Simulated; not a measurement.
Structure search for Si5W

The calculation used DFT PBE, scalar-relativistic, plane waves, PAW. Settings: cutoff 420 eV, Γ-centred meshes spaced at most about 0.3 Å⁻¹, and about 0.25 Å⁻¹ or finer for metals (2π included), Gaussian smearing. No spin polarisation.

Formation energies are uncorrected and refer to the elements' standard structures at the same level.

All energies are static (0 K, no zero-point motion). The comparison covers the computed candidates alone. These runs have no spin–orbit coupling, which can matter for W.

Invented guesses were relaxed alike, and ends that match in structure were merged. ΔE counts from the first row. Coordination counts Si atoms around W (those within 1.25 times the shortest such distance or 1.15 times the sum of covalent radii, 1.27 where that leaves under three; a plus sign parts nearer from farther groups). The ends were matched against large subsets of the Crystallography Open Database and the Materials Project, so a missing match doesn't prove that a structure is unreported.

```csv
#,reached from,type and space group,atoms,Å³/atom,coordination,ΔE (meV/atom),gap on mesh (eV),in databases
1,Mg5Ga type (P-62m),P-62m (No. 189),6,14.0,W 12,0,0.00,no match
2,random cell,P6/mmm (No. 191),6,14.4,W 2+12,142,0.00,no match
3,DyCu5 type (F-43m),F-43m (No. 216),6,14.0,W 16,363,0.00,no match
4,random cell,I4/mmm (No. 139),6,19.8,W 6,454,0.00,no match
5,TbCo5 type (P6/mmm),P6/mmm (No. 191),6,15.0,W 6+12,514,0.00,no match
```

The lowest: Space group P-62m (No. 189), hexagonal, a = 4.635 Å, c = 4.523 Å. Around Si on a site of symmetry m2m lie 10 Si at 2.59–2.75 Å and 2 W at 2.71 Å; Si on a site of symmetry -6 has 9 Si at 2.68–2.75 Å and 3 W at 2.68 Å; around W lie 12 Si at 2.68–2.71 Å. Its energy over the elements is +0.24 eV/atom. A positive value: parting into the elements would lower its energy. An observed structure of this formula, if there is one, may be missing.

```cif
data_structure
_symmetry_space_group_name_H-M 'P-62m'
_symmetry_Int_Tables_number 189
_cell_length_a 4.6350
_cell_length_b 4.6350
_cell_length_c 4.5234
_cell_angle_alpha 90.000
_cell_angle_beta 90.000
_cell_angle_gamma 120.000
_cell_volume 84.16
loop_
_atom_site_label
_atom_site_type_symbol
_atom_site_symmetry_multiplicity
_atom_site_Wyckoff_symbol
_atom_site_fract_x
_atom_site_fract_y
_atom_site_fract_z
_atom_site_occupancy
Si1 Si 3 g 0.67701 0.00000 0.50000 1
Si2 Si 2 c 0.33333 0.66667 0.00000 1
W1 W 1 a 0.00000 0.00000 0.00000 1
```

The second: Space group P6/mmm (No. 191), hexagonal, a = 4.472 Å, c = 4.977 Å. Around Si on a site of symmetry 3m lie 5 Si at 2.46–2.58 Å, 3 W at 2.86 Å and 3 Si at 2.87 Å; around Si on a site of symmetry 6/mmm lie 2 W at 2.49 Å and 12 Si at 2.87 Å; around W lie 2 Si at 2.49 Å and 12 Si at 2.86 Å. Counting Si atoms around W, the first has W 12 and the second has W 2+12. The second holds Si–Si bonds in all directions (shortest 2.46 Å); in the first the shortest Si–Si distance is 2.59 Å, near bonding range too. Cells relaxed within their symmetry can be saddle points. Some candidate types were left out of the draw beforehand, so a known form may be missing.
